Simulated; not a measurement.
# Ni started on a C site in 4H-SiC, 96 atoms, charge −1

All numbers below come from DFT, PBEsol, PAW, plane waves.

Command:

```sh
dft run in.yaml --threads 8 --pin off --max-ram 118750MiB --runs-dir r --events-out ev --progress --plain --backend cuda --devices 0, --max-vram 170GiB
```

The input less its lattice and atoms (starting moments on atoms near the defect: 1 μB in all):

```yaml
crystal:
  symmetry: { detect: false }
kpoints:
  mp_grid: { grid: [1, 1, 1], shift: [0.25, 0.25, 0.25] }
hamiltonian:
  xc: pbesol
total_charge: -1
magnetization:
  spin_polarized: true
scf:
  occupations: { method: fermi_dirac, width: 0.01 }
relax:
  f_tol: 0.03
  max_steps: 80
  escape_saddle: false
  adjacent_minimum: "off"
output:
  forces: true
  eigenvalues: true
  populations: true
  charged_corrections: { epsilon: 9.7 }
```

Start:

```
Si C Ni
1.0
     9.23420    0.00000    0.00000
     0.00000   10.66274    0.00000
     0.00000    0.00000   10.07595
Si C Ni
48 47 1
Direct
  0.00345 0.00098 0.49971
  0.33383 0.99904 0.49932
  0.16359 0.24850 0.49640
  0.99660 0.49877 0.49965
  0.66720 0.99688 0.49723
  0.50273 0.25061 0.49925
  0.33214 0.50104 0.50141
  0.16564 0.75332 0.49979
  0.83512 0.24955 0.50004
  0.66867 0.49745 0.49791
  0.50007 0.74906 0.50122
  0.83471 0.74773 0.49821
  0.99975 0.16659 0.25295
  0.32798 0.16817 0.24807
  0.16542 0.41791 0.24990
  0.99888 0.66353 0.24798
  0.66515 0.17382 0.25401
  0.50472 0.41521 0.24984
  0.33037 0.66426 0.25138
  0.16583 0.91320 0.24859
  0.83199 0.41641 0.24703
  0.66511 0.66652 0.24817
  0.49665 0.91824 0.25132
  0.83634 0.91347 0.24945
  0.16911 0.08201 0.74789
  0.00012 0.33193 0.75014
  0.49630 0.07995 0.75330
  0.33800 0.33395 0.75002
  0.17041 0.58187 0.74770
  0.99874 0.83643 0.75409
  0.83276 0.08262 0.75178
  0.66625 0.33218 0.75044
  0.49791 0.58506 0.75097
  0.33383 0.83091 0.75146
  0.83248 0.58354 0.74767
  0.66408 0.83404 0.75141
  0.99871 0.00145 0.00276
  0.33435 0.99969 0.99925
  0.16832 0.25137 0.99550
  0.00596 0.49971 0.99978
  0.67148 0.00309 0.00185
  0.50050 0.25103 0.99864
  0.33537 0.50131 0.00240
  0.16511 0.74768 0.99532
  0.83476 0.24974 0.00076
  0.66668 0.49949 0.99778
  0.50507 0.75162 0.99678
  0.83329 0.75310 0.99853
  0.99740 0.00174 0.18718
  0.33098 0.00205 0.18777
  0.16738 0.24871 0.18637
  0.99804 0.49823 0.18869
  0.66865 0.00014 0.18536
  0.49858 0.25104 0.18832
  0.33060 0.49905 0.18776
  0.16883 0.74901 0.18999
  0.83620 0.24854 0.18902
  0.66609 0.49831 0.19240
  0.50022 0.74671 0.19226
  0.83030 0.74986 0.18790
  0.99772 0.99845 0.68881
  0.33266 0.99839 0.68572
  0.16671 0.25144 0.68860
  0.00106 0.50177 0.68966
  0.66685 0.99816 0.68672
  0.50359 0.24847 0.68755
  0.33375 0.50181 0.68814
  0.16632 0.74785 0.68914
  0.83358 0.24978 0.68547
  0.66666 0.49850 0.69113
  0.49862 0.75296 0.68900
  0.83374 0.75089 0.68956
  0.99957 0.16879 0.43668
  0.32920 0.16800 0.43692
  0.16731 0.41717 0.43968
  0.99901 0.66327 0.43670
  0.66499 0.16372 0.43962
  0.33440 0.66755 0.43717
  0.16846 0.91874 0.43983
  0.83336 0.41653 0.44075
  0.66553 0.66807 0.44069
  0.49986 0.91558 0.43509
  0.83288 0.91766 0.43797
  0.17078 0.08689 0.93813
  0.00134 0.33220 0.93902
  0.49850 0.08312 0.93810
  0.33252 0.32963 0.93569
  0.16300 0.58168 0.94048
  0.00366 0.83574 0.93975
  0.83432 0.08106 0.93655
  0.66703 0.33068 0.93919
  0.49863 0.58368 0.93802
  0.33866 0.83245 0.93854
  0.82791 0.58320 0.93876
  0.66397 0.83386 0.94062
  0.49771 0.41769 0.43968
```

Steps:

| step | energy less the first (eV) | largest force component (eV/Å) |
| --- | --- | --- |
| start | 0.000 | 5.338 |
| 1 | -3.039 | 1.256 |
| 2 | -3.611 | 0.165 |
| 3 | -3.615 | 0.052 |
| 4 | -3.616 | 0.048 |
| 5 | -3.633 | 0.756 |
| 6 | -3.833 | 0.430 |
| 7 | -3.851 | 0.561 |
| 8 | -3.889 | 0.108 |
| 9 | -3.894 | 0.104 |
| 10 | -3.912 | 0.138 |
| 11 | -3.929 | 0.270 |
| 12 | -3.938 | 0.070 |
| 13 | -3.940 | 0.019 |

End:

```
Si C Ni
1.0
     9.23420    0.00000    0.00000
     0.00000   10.66274    0.00000
     0.00000    0.00000   10.07595
Si C Ni
48 47 1
Direct
  0.99994 0.00252 0.50026
  0.33382 0.99905 0.50008
  0.17111 0.25142 0.50008
  0.99910 0.50014 0.50037
  0.66927 0.99692 0.50002
  0.50741 0.23756 0.50750
  0.31584 0.51903 0.52058
  0.16217 0.75424 0.50123
  0.83409 0.25057 0.49937
  0.66177 0.49966 0.50277
  0.49960 0.74992 0.50000
  0.83325 0.74908 0.50005
  0.00164 0.16745 0.25082
  0.33689 0.16653 0.24935
  0.17050 0.41759 0.25058
  0.00035 0.66587 0.25067
  0.66751 0.16531 0.24958
  0.50778 0.41268 0.22343
  0.33354 0.66504 0.25169
  0.16686 0.91681 0.25101
  0.83357 0.41671 0.25052
  0.66713 0.66468 0.24995
  0.50085 0.91570 0.25062
  0.83461 0.91570 0.25031
  0.16730 0.08367 0.75026
  0.00055 0.33337 0.75032
  0.50046 0.07961 0.75088
  0.33427 0.33359 0.75018
  0.16072 0.58598 0.75564
  0.99876 0.83462 0.75101
  0.83315 0.08359 0.75027
  0.66744 0.33284 0.75006
  0.49948 0.58369 0.75186
  0.33233 0.83282 0.75084
  0.83335 0.58335 0.74968
  0.66639 0.83246 0.75061
  0.00021 0.00056 0.00065
  0.33360 0.99848 0.00067
  0.16811 0.25018 0.00073
  0.99944 0.49996 0.00201
  0.66712 0.99843 0.00051
  0.50123 0.24610 0.99423
  0.33205 0.50074 0.99726
  0.16554 0.75040 0.00232
  0.83383 0.24993 0.00037
  0.66939 0.50055 0.99547
  0.49991 0.74902 0.00118
  0.83388 0.74943 0.00038
  0.00069 0.00052 0.18798
  0.33391 0.99890 0.18790
  0.16901 0.25015 0.18836
  0.00134 0.49902 0.18895
  0.66811 0.99816 0.18757
  0.50292 0.24222 0.17696
  0.33243 0.50121 0.18209
  0.16691 0.75026 0.18912
  0.83446 0.24965 0.18774
  0.67468 0.50191 0.17867
  0.50027 0.74879 0.18858
  0.83421 0.74935 0.18764
  0.99984 0.00103 0.68793
  0.33286 0.99904 0.68727
  0.16783 0.25038 0.68739
  0.99905 0.49968 0.68744
  0.66779 0.99848 0.68730
  0.50147 0.24585 0.69350
  0.32662 0.50428 0.70222
  0.16436 0.75129 0.68878
  0.83397 0.24994 0.68710
  0.66642 0.50018 0.69014
  0.49927 0.74988 0.68768
  0.83294 0.74998 0.68737
  0.00229 0.16905 0.43866
  0.33521 0.16494 0.43771
  0.16869 0.41836 0.43900
  0.99942 0.66625 0.43872
  0.67260 0.16074 0.43761
  0.32769 0.67603 0.43954
  0.16473 0.91944 0.43866
  0.83147 0.41682 0.43822
  0.66613 0.66688 0.43788
  0.50105 0.91644 0.43853
  0.83587 0.91520 0.43815
  0.16739 0.08322 0.93850
  0.00092 0.33320 0.93859
  0.50031 0.07822 0.93649
  0.33411 0.33257 0.93752
  0.16284 0.58514 0.94092
  0.99959 0.83435 0.93884
  0.83324 0.08317 0.93836
  0.66820 0.33257 0.93679
  0.50076 0.58361 0.93843
  0.33274 0.83194 0.93884
  0.83582 0.58430 0.93582
  0.66689 0.83201 0.93859
  0.47229 0.41469 0.42688
```

The calculation finished and met its thresholds.

Time: 17 s of wall time on one NVIDIA GB200 with 8 processor threads, on a host shared with other runs; peak host memory 2 GiB.

**Question.** How much energy did the relaxation gain, and which atom moved most?

**Answer.** 3.94 eV in 13 steps, from a start with small random displacements; atom 7 (Si) moved 0.31 Å, the median atom 0.04 Å (drift of the whole cell removed).

The moment started at 1 μB and ended at 1.0 μB; no other spin state is shown. The program warned that the state may not be the lowest. The one k point has no symmetry partners, which can distort the end along one axis.
